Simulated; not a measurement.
# Formation energy of GdB2 in the AlB2-type structure

Method: PBE, scalar-relativistic; collinear spin; PAW, 420 eV, 12×12×10 k-mesh, Gaussian smearing of 0.05 eV; PAW files: the program's generated set soft_2.

The compound is reported in the structure type of the start.

Symmetry: P6/mmm, No. 191, hexagonal system. The conventional cell has a = 3.295 Å, b = 3.295 Å, c = 3.951 Å, α = 90.00°, β = 90.00°, γ = 120.00°. Gd (site symmetry 6/mmm) has 12 B at 2.74 Å as nearest neighbours. Around B (site symmetry -6m2) lie 3 B at 1.90 Å. (Neighbours are counted to 15 % beyond the shortest distance.)

The elements were computed in their standard states with the same datasets, cutoff and functional. The compound's run is ferromagnetic, with site spin moments Gd 6.98 μB. Absolute energies hang on the potentials; compare differences alone.

Energy of the relaxed cell (3 atoms, smearing extrapolated to zero): -9645.488 eV. Elements, in eV/atom: Gd -9332.227, B -155.914.

Task: What is the formation energy?

Result: [-9645.488 − (1 × -9332.227 + 2 × -155.914)] / 3 = -0.48 eV/atom, or -46 kJ per mole of atoms.

The value is for 0 K, without zero-point energy. A negative value shows stability against the elements alone, not against other compounds or structures.

Without a U the 4f levels of Gd lie too near the Fermi level, so their share of the states there, and what hangs on it, is overstated. No spin–orbit coupling, a notable omission for heavy elements. The run wasn't fully tested for a lower electronic state. Site moments are of spin, integrated over atomic spheres.

The run behind this (3 atoms in its input, 2 SCF iterations) took 30 s on 2 threads of Intel Xeon Platinum 8259CL (Skylake/Cascade Lake), with a peak memory of 0.63 GiB. Command: `dft run input.yaml --threads 2 --pin off --max-ram 3072MiB --backend cpu --events-out ev --progress --plain --runs-dir out`. The host was shared with other jobs. The program was a development build.
